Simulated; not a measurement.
## Ba₃InBP₂ under compression: one row to predict

The structure comes from a generated guess, relaxed at this level; another structure or a mixture of phases may lie lower.

All numbers below come from an electronic-structure code, DFT PBE, scalar-relativistic, plane waves, PAW. Settings of the last relaxation (7-atom cell): 420 eV, 6×6×6 k points, Gaussian smearing of 0.10 eV, no spin polarisation.

```
CELL_PARAMETERS angstrom
4.20262 2.42638 4.19264
-4.20262 2.42638 4.19264
0.00000 -4.85277 4.19264
ATOMIC_POSITIONS crystal
Ba 0.14236 0.85764 0.50000
Ba 0.50000 0.14236 0.85764
Ba 0.85764 0.50000 0.14236
In 0.00000 0.00000 0.00000
B 0.50000 0.50000 0.50000
P 0.64157 0.64157 0.64157
P 0.35843 0.35843 0.35843
```

The cell was set to several volumes, with shape and atoms relaxed at each where symmetry leaves them free. Pressure is positive in compression, and energies count from the lowest row. No row has a gap on its mesh.

| row | V (Å³/atom) | P (GPa) | ΔE (meV/atom) |
| --- | --- | --- | --- |
| 1 | 32.248 | 3.49 | 42.4 |
| 2 | 33.347 | ? | ? |
| 3 | 34.447 | 1.46 | 9.4 |
| 4 | 35.546 | 0.67 | 2.2 |
| 5 | 36.645 | 0.00 | 0.0 |
| 6 | 37.745 | -0.56 | 2.0 |
| 7 | 38.844 | -1.02 | 7.5 |
| 8 | 40.310 | -1.52 | 19.3 |

Task: Find B = −V·ΔP/ΔV from rows 4 and 6 and from rows 1 and 3, and from the two its slope B′ and its value B0 at zero pressure.

Result: Rows 4 and 6 give −(35.546 + 37.745)/2 × (-0.56 − (0.67))/(37.745 − 35.546) = 20.5 GPa at a mean pressure of 0.05 GPa. Rows 1 and 3 give −(32.248 + 34.447)/2 × (1.46 − (3.49))/(34.447 − 32.248) = 30.8 GPa at a mean pressure of 2.48 GPa. So B′ = (30.8 − 20.5)/(2.48 − (0.05)) = 4.24 and B0 = 20.5 − 4.24 × (0.05) = 20.3 GPa. A third-order Birch–Murnaghan fit to all the energies gives B0 = 20.2 GPa and B′ = 4.7.

Task: Estimate the pressure and energy of row 2.

Result: From row 5, V0 = 36.645 × (1 + (0.00)/20.3) = 36.645 Å³/atom. Murnaghan's form P = (B0/B′)·[(V0/V)^B′ − 1] gives (20.3/4.24) × [(36.645/33.347)^4.24 − 1] = 2.35 GPa; the computed pressure is 2.39 GPa, so the estimate is off by -0.04 GPa. The work of compression from row 3, with the mean of the two pressures, gives ΔE = 9.4 + (2.35 + 1.46)/2 × (34.447 − 33.347)/160.2 × 1000 = 22.5 meV/atom (1 eV/Å³ = 160.2 GPa); the computed value is 22.4 meV/atom.

All volumes keep the k mesh of the relaxed cell. A later test with randomly moved atoms came back to the same energy, though modes that don't fit the test's cell weren't probed.

Wall-clock times with 7 atoms in the input, where recorded: PBE cell relaxation (2 runs), 68 s to 1.9 min each; PBE fixed-volume relaxation (7 runs), 77 s to 1.9 min each. They ran on one thread of Intel Xeon 6975P-C (Granite Rapids). Launch command: `dft run input.yaml --threads 1 --pin off --max-ram 2560MiB --backend cpu --events-out ev --progress --plain --runs-dir out`. The times give a sense of scale, and aren't a controlled comparison. The hosts were shared, so the times are rough. The program was a development build.
